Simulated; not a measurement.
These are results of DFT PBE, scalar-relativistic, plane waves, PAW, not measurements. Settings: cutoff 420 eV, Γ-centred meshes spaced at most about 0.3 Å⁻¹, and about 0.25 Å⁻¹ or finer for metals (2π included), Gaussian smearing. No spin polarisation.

Temperature and zero-point effects are left out.

Compare these two cells of BeTe₄, each relaxed at this level.

A.

```
CELL_PARAMETERS angstrom
3.33552 -2.57787 0.00000
3.33552 2.57787 0.00000
-2.25524 0.00000 8.75332
ATOMIC_POSITIONS crystal
Be 0.97324 0.02676 0.00000
Te 0.01195 0.45378 0.85150
Te 0.54622 0.98805 0.14850
Te 0.58049 0.79589 0.60339
Te 0.20411 0.41951 0.39661
```

B.

```
CELL_PARAMETERS angstrom
2.07462 1.19778 10.25894
-2.07462 1.19778 10.25894
0.00000 -2.39556 10.25894
ATOMIC_POSITIONS crystal
Be 0.07960 0.07960 0.07960
Te 0.99532 0.99532 0.99532
Te 0.76644 0.76644 0.76644
Te 0.26710 0.26710 0.26710
Te 0.54035 0.54035 0.54035
```

Task: Which would you expect to be lower, and how large is the difference?

Result: B is lower, by 67 meV/atom. A has space group C2 (No. 5), 30.1 Å³/atom and no gap on its mesh; B has space group R3m (No. 160), 30.6 Å³/atom and a gap of 0.36 eV. A holds Te–Te units of three or more atoms (shortest 2.73 Å); B holds Te–Te nets (shortest 3.03 Å). In A, Be has 4 Te at 2.50 Å; around Te on its first site lie 2 Be at 2.50 Å and 1 Te at 2.96 Å; Te on its second site is surrounded by 1 Te at 2.73 Å and 1 Te at 2.96 Å. In B, Be is surrounded by 4 Te at 2.47–2.59 Å; around Te on its first site lie 1 Be at 2.59 Å and 3 Te at 3.05 Å; Te on its second site has 3 Be at 2.47 Å; 2 more sites not described. Both come from invented guesses.

No dispersion correction is applied, so the spacing and binding between layers, chains or molecules are poorly described (R3m), and this can change margins and order among such cells. Spin–orbit coupling, which can matter for Te, is left out. Kohn–Sham gaps at this level usually fall short of measured ones. The missing spin–orbit coupling can work the other way here. Cells relaxed within their symmetry can be saddle points.
